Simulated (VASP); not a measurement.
Runs of VASP 6.6.1 on AlBiH2. The cell holds a slab with vacuum, 8 atoms: a = 4.571 Å, b = 4.571 Å, c = 25.892 Å, α = 90.00°, β = 90.00°, γ = 120.00°. The cell was built by a generator and needn't be a form met in nature.

```csv
cell,gap on the mesh (eV),largest force (eV/Å)
"upper layer slid by (4/9, 8/9) of the cell",0.39,0.03
"upper layer slid by (2/9, 6/9) of the cell",0.39,0.03
"upper layer slid by (1/9, 2/9) of the cell",(a),0.02
"upper layer slid by (0/9, 0/9) of the cell",0.28,0.02
```

Alike in all rows: task single point; level PBE+D3(BJ); potentials or basis VASP PAW PBE potentials, release 64 (Al, Bi_d, H); no spin polarisation; k mesh 6 × 6 × 1; cutoff (eV) 520; smearing gaussian 0.05 eV.

Estimate the missing entries.

(a) 0.32.

Caveats: spin-orbit coupling is left out, which as a rule narrows the gap of such compounds by several tenths of an eV.

A k mesh can miss the band edges, and the runs leave out spin-orbit coupling on Bi.

Run times: 4 timed runs behind this (PBE+D3(BJ) single point; inputs of 8 atoms) took 2.3 to 5.8 min of wall time each, on one MPI rank of AMD EPYC 9R45 (Zen 5). Launch command: `mpirun -np 1 vasp_std > vasp.out`. The hosts were shared with other jobs.
